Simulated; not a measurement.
Method: DFT PBE, scalar-relativistic, plane waves, PAW. Settings: cutoff 420 eV, Γ-centred meshes spaced at most about 0.3 Å⁻¹, and about 0.25 Å⁻¹ or finer for metals (2π included), Gaussian smearing. No spin polarisation.

Energies over the elements count from the elements' standard structures at the same level, with no fitted energy shifts.

All energies are static (0 K, no zero-point motion). Larger cells and other orderings weren't all tried, so the list isn't exhaustive. Spin–orbit coupling, which can matter for W, is left out. The reference form of C is held partly by dispersion forces, which this level lacks.

A search for Ti2WC3 gave 4 distinct relaxed structures. Coordination counts C atoms around Ti and W (those within 1.25 times the shortest such distance or 1.15 times the sum of covalent radii). Cells relaxed within their symmetry can be saddle points.

Problem. Which structure of Ti2WC3 came out lowest?

Solution. The one with Ti and W ordered on rock salt sites, space group P-3m1 (No. 164), reached from: Ti and W ordered on rock salt sites. It has a = 3.068 Å, c = 7.537 Å, 10.2 Å³/atom, no gap on the mesh. Around Ti lie 6 C at 2.17 Å, 9 Ti at 3.07 Å and 3 W at 3.08 Å; W has 6 C at 2.18 Å, 6 W at 3.07 Å and 6 Ti at 3.08 Å; around C on a site of symmetry 3m lie 3 Ti at 2.17 Å and 3 W at 2.18 Å; C on a site of symmetry -3m is surrounded by 6 Ti at 2.17 Å. Its energy over the elements is −0.57 eV/atom. It lies below the elements, which doesn't yet make it stable against other compounds or structures. An observed structure of this formula, if there is one, may be missing.

```
CELL_PARAMETERS angstrom
3.06767 0.00000 0.00000
-1.53383 2.65668 0.00000
0.00000 0.00000 7.53740
ATOMIC_POSITIONS crystal
Ti 0.33333 0.66667 0.66599
Ti 0.66667 0.33333 0.33401
W 0.00000 0.00000 0.00000
C 0.66667 0.33333 0.83250
C 0.00000 0.00000 0.50000
C 0.33333 0.66667 0.16750
```

Problem. How much higher is the P-62m structure with 10.8 Å³/atom and coordination Ti 6, W 6 (reached from: Ti and W ordered on tungsten carbide sites)?

Solution. 0.48 eV/atom. It has no gap on its mesh.

Problem. How much higher is the P-6m2 structure with 10.7 Å³/atom and coordination Ti 6, W 6 (reached from: Ti and W ordered on tungsten carbide sites)?

Solution. 0.43 eV/atom. It has no gap on its mesh.

Some types were kept out of the candidates beforehand, so the set may lack a known form.
